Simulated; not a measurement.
Level of theory: DFT PBE, scalar-relativistic, plane waves, PAW. Settings: cutoff 420 eV, Γ-centred meshes spaced at most about 0.3 Å⁻¹, and about 0.25 Å⁻¹ or finer for metals (2π included), Gaussian smearing. No spin polarisation.

All energies are static (0 K, no zero-point motion).

Question: Order these relaxed structures of TaGe3W2 by energy, lowest first, with the energy over the lowest of them.
A. Space group P4/mmm (No. 123), tetragonal, a = 3.638 Å, c = 10.085 Å. Ta has 6 Ge at 2.57–2.60 Å; Ge on a site of symmetry 4mm is surrounded by 1 W at 2.44 Å and 1 Ta at 2.60 Å; Ge on a site of symmetry 4/mmm is surrounded by 4 Ta at 2.57 Å; W on its first site is surrounded by 2 Ge at 2.44 Å and 4 W at 2.57 Å; 1 more site not described.
B. Space group P4mm (No. 99), tetragonal, a = 3.534 Å, c = 8.079 Å. Ta has 5 W at 2.77–2.79 Å and 4 Ge at 2.94 Å; Ge on a site of symmetry 2mm is surrounded by 4 Ge at 2.50 Å and 4 W at 2.67–2.72 Å; Ge on a site of symmetry 4mm is surrounded by 5 W at 2.78–2.79 Å and 4 Ta at 2.94 Å; W on its first site is surrounded by 5 Ge at 2.72–2.79 Å and 4 Ta at 2.79 Å; 1 more site not described.
C. Space group Cmcm (No. 63), orthorhombic, a = 9.734 Å, b = 9.233 Å, c = 4.373 Å. Ta has 7 Ge at 2.59–2.77 Å, 2 Ta at 3.14 Å, 2 W at 3.25 Å and 4 W at 3.60 Å; Ge on a site of symmetry m is surrounded by 4 W at 2.56–2.70 Å, 3 Ta at 2.66–2.77 Å, 2 Ge at 2.88 Å, 1 Ge at 3.18 Å and 1 Ge at 3.37 Å; around Ge on a site of symmetry m2m lie 6 W at 2.58–2.73 Å, 1 Ta at 2.59 Å, 2 Ge at 2.82 Å and 2 Ge at 3.18 Å; around W lie 7 Ge at 2.56–2.73 Å, 3 W at 3.13–3.23 Å, 1 Ta at 3.25 Å, 2 Ta at 3.60 Å and 2 W at 3.62 Å.

Answer: C (0 meV/atom), B (30 meV/atom), A (596 meV/atom). Counting Ge atoms around Ta and W (those within 1.25 times the shortest such distance or 1.15 times the sum of covalent radii, 1.27 where that leaves under three; the shortest distance is added where it exceeds 1.18 times the sum of covalent radii; a slash parts the counts of unlike sites): C has Ta 7, W 7; B has Ta 4, W 5/8; A has Ta 6, W 2/8 from 3.5 Å. B holds Ge–Ge nets (shortest 2.50 Å) (bonds between like non-metal atoms; other contacts aren't counted). All come from invented guesses. The lowest form computed isn't among them: it has space group P6_3/mcm (No. 193), 16.3 Å³/atom and lies 119 meV/atom below the best shown. Even the lowest of the cells shown lies +0.23 eV/atom against the elements.

These runs have no spin–orbit coupling, which can matter for Ta and W. Cells relaxed within their symmetry can be saddle points. Some structure types and database cells were kept out of the candidates from the start, so a known form may be missing.
